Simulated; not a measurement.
Crystal: CuO, rock salt type, 2 atoms in the cell.

Method: development build, r²SCAN, all-electron LAPW, point nucleus.

k-mesh 14×14×14 Γ-centred; Fermi–Dirac smearing of 0.1 eV; no spin polarisation.

Q: What equilibrium volume, lattice constant and bulk modulus does this give?

A: V₀ = 9.170 Å³/atom (a₀ = 4.186 Å), B₀ = 206 GPa, B₀′ = 4.66. The points behind the fit:

| V (Å³/atom) | a (Å) | E − E(min) (meV/atom) | P (GPa) |
| --- | --- | --- | --- |
| 8.789 | 4.1274 | 10.37 | 9.63 |
| 9.075 | 4.1717 | 0.00 | 2.18 |
| 9.362 | 4.2152 | 1.85 | -4.06 |
| 9.648 | 4.2578 | 13.94 | -9.30 |
| 9.935 | 4.2995 | 34.61 | -13.68 |

This cubic structure is a model: it isn't the usual form of the substance at ambient conditions, and such phases are metastable or hypothetical. Spin polarisation is left out, and a magnetic state may lie lower.
